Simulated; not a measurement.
## Notes on TaSiRh

```
Si Ta Rh
1.0
     6.42009    0.00000    0.00000
     0.00000    3.81004    0.00000
     0.00000    0.00000    7.31221
Si Ta Rh
4 4 4
Direct
  0.73270 0.25000 0.37720
  0.76730 0.75000 0.87720
  0.23270 0.25000 0.12280
  0.26730 0.75000 0.62280
  0.97618 0.25000 0.67210
  0.52382 0.75000 0.17210
  0.47618 0.25000 0.82790
  0.02382 0.75000 0.32790
  0.35459 0.25000 0.43558
  0.14541 0.75000 0.93558
  0.85459 0.25000 0.06442
  0.64541 0.75000 0.56442
```

Method: r2SCAN, with U_eff = 2.98 eV on Rh d (all-electron-ortho-atomic projectors), no spin polarisation; PAW, plane waves to 500 eV, 5×9×5 Γ-centred mesh, fermi-dirac occupations (width 0.1 eV), atoms fixed.

- Charges: Bader charges in e: Ta +1.36, Si -0.14, Rh -1.22. In the mean Ta gives up most and Rh takes most.
- At the Fermi level: It is a metal, with about 2.4 states/eV a cell as the mean within 0.25 eV of the Fermi level, mostly Ta d (54 %) and Rh d (32 %).
- Forces: The largest is on Ta5 (and as large on other atoms): 0.27 eV/Å, components (-0.02, 0.00, 0.27). It makes 140° with the line to a nearest neighbour, Si1 at 2.66 Å, pointing away from it.
- Stress: The pressure is -6.7 GPa (compression positive), so with the atoms held at these fractions the cell would first shrink. The principal stresses -8.7, -6.1, -5.4 GPa differ, so its shape would change too.

Origin: a known structure type with other elements, at an estimated volume, so it need not be a known compound. Caveats: a Hubbard term without moments, so a magnetic state may lie lower.

Cost: 5.2 min on 1 thread of Arm Neoverse V2, with other jobs on the host, peak memory 2.1 GiB (start from a saved density). The time holds forces, stress, Bader, DOS, bands, ELF.
